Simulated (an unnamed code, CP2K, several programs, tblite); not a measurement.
Energy against volume for Rb₂ICl as one 4-atom ordering (R-3m) on the rocksalt lattice, at fixed shape and fractional coordinates, computed by several methods (PBE and r2SCAN, where shown, with plane waves in the unnamed code); the cell shown is that of r2SCAN. With free coordinates or axes held, a curve is too stiff, and on another method's shape its minimum isn't the method's own volume. It is trigonal, R-3m (No. 166); a = 4.929 Å, c = 24.405 Å in the conventional setting, 42.79 Å³ an atom. Cl has 6 Rb at 3.37 Å; I has 6 Rb at 3.64 Å; Rb has 3 Cl at 3.37 Å and 3 I at 3.64 Å. No spin polarisation and no zero-point or thermal motion; the cell was built from a prototype and may be hypothetical. Energies count from each curve's lowest point; fits are third-order Birch-Murnaghan.

```
Cl I Rb
1.0
     2.46441    1.42283    8.13512
    -2.46441    1.42283    8.13512
     0.00000   -2.84566    8.13512
Cl I Rb
1 1 2
Direct
  0.00000 0.00000 0.00000
  0.50000 0.50000 0.50000
  0.25967 0.25967 0.25967
  0.74033 0.74033 0.74033
```

r2SCAN, on the shape of its own relaxed cell:

| V (Å³/atom) | E (meV/atom) |
| --- | --- |
| 40.221 | 7.81 |
| 41.504 | 1.93 |
| 42.788 | 0.00 |
| 44.072 | 1.36 |
| 45.355 | 5.46 |

V₀ = 42.86 Å³ an atom and B₀ = 14 GPa.

**Question.** PBE, on the shape of its own relaxed cell, gives
```csv
V (Å³/atom),E (meV/atom)
41.813,6.58
43.148,1.57
44.482,0.00
45.816,1.31
47.151,5.04
```
What equilibrium volume and bulk modulus follow?

**Answer.** V₀ = 44.50 Å³ an atom and B₀ = 11 GPa.

**Question.** PBE/SZV (CP2K), on the shape of the cell shown, gives

| V (Å³/atom) | E (meV/atom) |
| --- | --- |
| 37.653 | 94.94 |
| 40.221 | 39.44 |
| 42.788 | 10.35 |
| 45.355 | 0.00 |
| 47.922 | 3.11 |

What equilibrium volume and bulk modulus follow?

**Answer.** V₀ = 45.93 Å³ an atom and B₀ = 14 GPa.

PBE/DZVP (CP2K), on the shape of the cell shown:

| V (Å³/atom) | E (meV/atom) |
| --- | --- |
| 37.653 | 57.83 |
| 40.221 | 20.80 |
| 42.788 | 3.45 |
| 45.355 | 0.00 |
| 47.922 | 6.50 |

V₀ = 44.83 Å³ an atom and B₀ = 11 GPa.

GFN2-xTB (tblite), on the shape of the cell shown, as a cluster of 48 atoms at the zone centre:
```
V (Å³/atom)  E (meV/atom)
     37.653        160.89
     40.221        103.43
     42.788         59.66
     45.355         25.73
     47.922          0.00
```
The lowest point is an end point, so the minimum isn't bracketed.

Wall-clock times, where recorded: PBE single point in the unnamed code (5 runs, 4 atoms), 3.8 to 4.3 s each on 2 threads; r2SCAN single point in the unnamed code (5 runs, 4 atoms), 9.5 to 11 s each on 2 threads. They ran on Arm Neoverse V1. Each time covers all that its run computed. The hosts were shared, so the times are rough. The unnamed code was a development build.
